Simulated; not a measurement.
Input

```yaml
crystal:
  lattice:
    - [4.1333982291, 0.0, 0.0]
    - [-2.0666991145, 3.5796278704, 0.0]
    - [0.0, 0.0, 6.8054785499]
  atoms:
    - { symbol: Sr, position: [0.3333333333, 0.6666666667, 0.25] }
    - { symbol: Sr, position: [0.6666666667, 0.3333333333, 0.75] }
hamiltonian:
  xc: r2scan
  pseudopotentials:
    kind: paw
    paw:
      Sr: "pseudopotentials/Sr.paw"
basis:
  ecutwfc: 500
  fft_grid_basis: typed
kpoints:
  mp_grid: { grid: [10, 10, 5], shift: [0, 0, 0] }
magnetization:
  spin_polarized: false
scf:
  occupations: { method: fermi_dirac, width: 0.1 }
  lower_state_search: "off"
output:
  stress: true
```

Terminal output

```
Engine: dft, x86_64-unknown-linux-gnu
Pseudopotentials: kind: paw
Pseudopotential: Sr, paw, valence charge 10, recommended cutoff 500 eV (meta_gga) 
Functional definition: r2SCAN
  parameter k0 = 0.174
  parameter k1 = 0.065
  parameter a1 = 4.9479
  exchange = r2scan_x(k0 = k0, k1 = k1, a1 = a1)
  correlation = r2scan_c
Crystal: 2 atoms, lattice volume = 100.694 Å³
Basis set: ecut = 500 eV, 2551 PW (Γ), exchange–correlation on 128×128×200 points (64 copies of the dense FFT grid, shifted against one another)
Bands: 14, of which v1, the nominal top of the filled ones, is band 10 counted from 1 (9 counted from 0)
Symmetry: 24 space group operations
Space group: P63/mmc (ITA 194), of the structure as read, at distance tolerance 4.7e-5 Å
k-points: 42 of 500
Non-local potential: Sr, projectors of the file, l = 0: 3, l = 1: 2, l = 2: 2
PAW form: soft (Blöchl's): semilocal exchange-correlation on the pseudo side does not see the compensation charge
PAW frozen core: Sr, regenerated for the run's functional (the file was generated under x = pbe(κ = 0.804, μ = 0.2195149727645171), c = pbe(β = 0.06672455060314922))
PAW one-centre angular grid: Sr, 302 points (default); XC on 160 Gauss nodes
Initial density: superposition of atomic densities (neutral atoms: chi_scale 0, normalization atom), corrected by the library's trained network
Initial wavefunctions: pseudopotential atomic-orbital guess
Functional: x = r2scan, c = r2scan; τ floored in thin density (d = 2e-4 eV/Å³)
SCF iter   1: F=-7110.181715 eV  HF=-7110.133349 eV  |F-HF|=4.84e-2  |Δ(HF+E_count)|=         —  Δρ=3.23e-3  dr2=1.92e-2  dr2_τ=4.86e-3  ethr=1.77e-3  ⟨swp⟩=8.3  Hψ=4597  notcnv=0
SCF iter   2: F=-7110.188417 eV  HF=-7110.189729 eV  |F-HF|=1.31e-3  |Δ(HF+E_count)|=   5.64e-2  Δρ=2.52e-3  dr2=1.11e-2  dr2_τ=1.90e-4  ethr=9.60e-5  ⟨swp⟩=2.0  Hψ=1588  notcnv=0
SCF iter   3: F=-7110.189578 eV  HF=-7110.189805 eV  |F-HF|=2.27e-4  |Δ(HF+E_count)|=   7.58e-5  Δρ=7.13e-4  dr2=1.30e-3  dr2_τ=1.40e-4  ethr=5.56e-5  ⟨swp⟩=2.0  Hψ=1019  notcnv=0
SCF iter   4: F=-7110.189756 eV  HF=-7110.189727 eV  |F-HF|=2.88e-5  |Δ(HF+E_count)|=   7.78e-5  Δρ=4.14e-4  dr2=4.88e-5  dr2_τ=5.70e-6  ethr=6.48e-6  ⟨swp⟩=2.9  Hψ=1199  notcnv=0
SCF iter   5: F=-7110.189764 eV  HF=-7110.189764 eV  |F-HF|=1.29e-7  |Δ(HF+E_count)|=   3.67e-5  Δρ=4.30e-5  dr2=2.06e-6  dr2_τ=1.31e-7  ethr=2.44e-7  ⟨swp⟩=2.5  Hψ=877  notcnv=0
SCF iter   6: F=-7110.189764 eV  HF=-7110.189764 eV  |F-HF|=3.74e-7  |Δ(HF+E_count)|=   1.81e-7  Δρ=2.60e-5  dr2=4.23e-7  dr2_τ=6.21e-8  ethr=1.03e-8  ⟨swp⟩=3.0  Hψ=1145  notcnv=0
SCF iter   7: F=-7110.189764 eV  HF=-7110.189764 eV  |F-HF|=2.14e-8  |Δ(HF+E_count)|=   4.07e-7  Δρ=4.93e-6  dr2=2.67e-8  dr2_τ=6.03e-9  ethr=5.00e-10  ⟨swp⟩=5.5  Hψ=2514  notcnv=0
SCF 1 converged in 7 iterations: F = -7110.189764 eV  dr2 = 2.67e-8
SCF converged after 7 iterations
Free energy (F): -7110.189764 eV
Harris-Foulkes:  -7110.189764 eV  (|F-HF|=2.14e-8)
Internal energy: -7110.104603 eV  (E = F + TS)
E sigma→0 (E₀):  -7110.147184 eV
Entropy (-TS):   -0.085161 eV (-42.580 meV/atom)
Fermi energy:    5.735870 eV
--- Per-component energies (eV) ---
  E_band       = -270.815880
  E_kinetic    = 485.762506
  E_local      = -1491.718090  (includes V_loc(G=0)·N_el)
  E_nonlocal   = 404.446942
  E_hartree    = 372.474732
  E_xc         = -323.013101
  E_vxc        = -349.523186  (∫ρ·V_xc dr)
  E_paw        = -5431.483687  (= ΣΔE_a)
  E_vpaw       = -83.387497  (= ΣTr[D̂ρ^β])
  E_aug_tail   = -0.000001  (compensation charges beyond the density's cutoff)
  E_vtau       = 18.655467  (kinetic-family band-sum trace: ∫τ·v_τ [+ j·A + Jᵃ·Aᵃ] dr)
  E_ewald      = -1126.281830
  E_core_change = -0.292073  (= ΣΔE_core)
  E_smearing   = -0.085161  (= −TS)
  E_closure    = -0.000000  (closes the sum)
  Σ components = -7110.189764   (vs F -7110.189764, Δ=0.00e0)
--- Stress (GPa, compression-positive) ---
        1.766520      -0.000000       0.000000
       -0.000000       1.766520       0.000000
        0.000000       0.000000       1.949159
  P = ⅓ Tr σ = 1.8274 GPa (18.274 kbar)
```

Launched by

```sh
dft run input.yaml --threads 1 --pin off --max-ram 3584MiB --backend cpu --events-out ev --progress --plain --runs-dir out
```

On 1 thread of Intel(R) Xeon(R) Platinum 8259CL CPU @ 2.50GHz (Skylake/Cascade Lake) (shared host) this took about 10 s of wall time and 10 s of CPU time.
